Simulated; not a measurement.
# CSi: a single-point run

Wanted: a converged single-point run for CSi, and a check of what comes out. The structure is shown as the input types it. The cell is built on a prototype (ordering on diamond) and needn't be the phase found in nature.

Program: an electronic-structure code. Level of theory: density functional or hybrid calculation with the settings of its input, plane waves (as first typed). These are calculated values, not measurements.

### 1 Starting point

Symmetry: R-3m, No. 166, trigonal system. Conventional cell: a = 3.083 Å, b = 3.083 Å, c = 15.964 Å, α = 90.00°, β = 90.00°, γ = 120.00°. C (site symmetry 3m) has 1 C at 1.62 Å as nearest neighbours. Si (site symmetry 3m) is surrounded by 3 C at 1.90 Å.

As a file:

```cif
data_structure
_symmetry_space_group_name_H-M 'P 1'
_symmetry_Int_Tables_number 1
_cell_length_a 5.6111
_cell_length_b 5.6111
_cell_length_c 5.6111
_cell_angle_alpha 31.893
_cell_angle_beta 31.893
_cell_angle_gamma 31.893
_cell_volume 43.81
loop_
_atom_site_label
_atom_site_type_symbol
_atom_site_fract_x
_atom_site_fract_y
_atom_site_fract_z
_atom_site_occupancy
C1 C 0.44919 0.44919 0.44919 1
Si1 Si 0.92547 0.92547 0.92547 1
Si2 Si 0.07453 0.07453 0.07453 1
C2 C 0.55081 0.55081 0.55081 1
```

### 2 The calculation

File input.yaml:

```yaml
crystal:
  lattice:
    - [1.5415877827, 0.8900361213, 5.3212273245]
    - [-1.5415877827, 0.8900361213, 5.3212273245]
    - [0.0, -1.7800722426, 5.3212273245]
  atoms:
    - { symbol: C, position: [0.449191069, 0.449191069, 0.449191069] }
    - { symbol: Si, position: [0.9254740595, 0.9254740595, 0.9254740595] }
    - { symbol: Si, position: [0.0745259405, 0.0745259405, 0.0745259405] }
    - { symbol: C, position: [0.550808931, 0.550808931, 0.550808931] }
kpoints:
  mp_grid: { grid: [6, 6, 6] }
hamiltonian:
  xc: pbe
scf:
  occupations: { method: fixed }
  n_extra_bands: 5
  max_iter: 93
output:
  forces: true
  stress: true
  eigenvalues: true
basis:
  ecutrho_ratio: 2
```

On the command line:

```bash
$ dft run input.yaml --threads 4 --pin off --max-ram 3686MiB --backend cpu --events-out ev --progress --plain --runs-dir out
```

**Question.** How will this run end, and is anything wrong with its input?

The run converged and reported no error, with warnings (cutoff below recommended). Its log warns: «basis.ecutrho_ratio = 2 (ecutrho = 840 eV) is below the records' recommended 1680 eV»

In the input, basis.ecutrho_ratio is 2. The grid or cutoff for the density and potential is too coarse for the wavefunction basis: a density holds Fourier components up to twice the waves' wavevector.

The test: delete basis.ecutrho_ratio (the default then holds).

Run times: of two timed runs behind this (inputs of 4 atoms), the shorter needed 0.88 s of wall time and the longer 1.1 s, on 4 threads of Arm Neoverse N1. Among them: PBE single point, 0.88 s. The hosts were shared with other jobs. The program was a development build.
